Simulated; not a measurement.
Recipe of this trial structure of TiBr2: random cell by space group and Wyckoff sites (P4mm, No. 99). Lengths were set from tabulated atomic sizes, so they are only a guess.

```cif
data_structure
_symmetry_space_group_name_H-M 'P 1'
_symmetry_Int_Tables_number 1
_cell_length_a 4.2502
_cell_length_b 4.2502
_cell_length_c 4.6518
_cell_angle_alpha 90.000
_cell_angle_beta 90.000
_cell_angle_gamma 90.000
_cell_volume 84.03
loop_
_atom_site_label
_atom_site_type_symbol
_atom_site_fract_x
_atom_site_fract_y
_atom_site_fract_z
_atom_site_occupancy
Ti1 Ti 0.00000 0.00000 0.26929 1
Br1 Br 0.50000 0.50000 0.42923 1
Br2 Br 0.50000 0.50000 0.03481 1
```

Computed with DFT PBE, scalar-relativistic, plane waves, PAW. Cutoff 420 eV, Gaussian smearing, Γ-centred meshes. Cell and atoms relax first on a coarse mesh and then on a finer one. In between, the cell is made exact in the group found at 0.06 Å. In metals the finer mesh still leaves noise of several meV/atom or more. The steps can't lower the symmetry of their start. Collinear spin, starting moments Ti 1.0 μB.

A guess keeps its type if space group and coordination stay and the shape of the cell changes little (axis ratios within about 15 %, angles within 6°); the volume may change.

Q: Does this structure survive the relaxation?

A: It doesn't keep its type. The symmetry goes from P4mm (No. 99) to P4/mmm (No. 123). The volume per atom stays near 28.0 Å³. The shortest distance goes from 1.83 Å (Br–Br) to 2.80 Å (Ti–Br). Counting neighbours within 15 % of an atom's shortest distance, the start has Br 1, Ti 8 and the end Br 5, Ti 8. In detail, at the end Ti has 8 Br at 2.80 Å and 4 Ti at 3.26 Å; Br has 4 Ti at 2.80 Å and 5 Br at 3.19–3.26 Å.

```cif
data_structure
_symmetry_space_group_name_H-M 'P4/mmm'
_symmetry_Int_Tables_number 123
_cell_length_a 3.2594
_cell_length_b 3.2594
_cell_length_c 7.9059
_cell_angle_alpha 90.000
_cell_angle_beta 90.000
_cell_angle_gamma 90.000
_cell_volume 83.99
loop_
_atom_site_label
_atom_site_type_symbol
_atom_site_symmetry_multiplicity
_atom_site_Wyckoff_symbol
_atom_site_fract_x
_atom_site_fract_y
_atom_site_fract_z
_atom_site_occupancy
Ti1 Ti 1 a 0.00000 0.00000 0.00000 1
Br1 Br 2 h 0.50000 0.50000 0.20186 1
```

Formation energies are uncorrected and refer to the elements' standard structures at the same level. The references include crystalline Br.

Q: At what energy does it end?

A: −0.86 eV/atom.

The last run used collinear spin, a 14×14×6 mesh (in the run's order of axes) for its 3-atom cell and Gaussian smearing of 0.10 eV. No dispersion correction is applied, so the spacing and binding between layers, chains or molecules are poorly described. In such compounds of Ti a zero gap at this level may well be an artefact, since no Hubbard U is applied. The reference form of Br is held partly by dispersion forces, which this level lacks. The magnetic state reached may not be the lowest. A structure relaxed within its symmetry needn't be a true minimum. Another cell of TiBr2 relaxed alike but without spin, in P-6m2, lies 270 meV/atom lower, so this cell isn't the stable form at this level.

Wall times with 3 atoms in the input, where recorded: PBE single point, 13 s; PBE cell relaxation (4 runs), 28 s to 2.5 min each. They ran on one thread of Arm Neoverse V2. Launch command: `dft run input.yaml --threads 1 --pin off --max-ram 2560MiB --backend cpu --events-out ev --progress --plain --runs-dir out`. Each time covers all that its run computed. The hosts were shared with other jobs. The program was a development build.
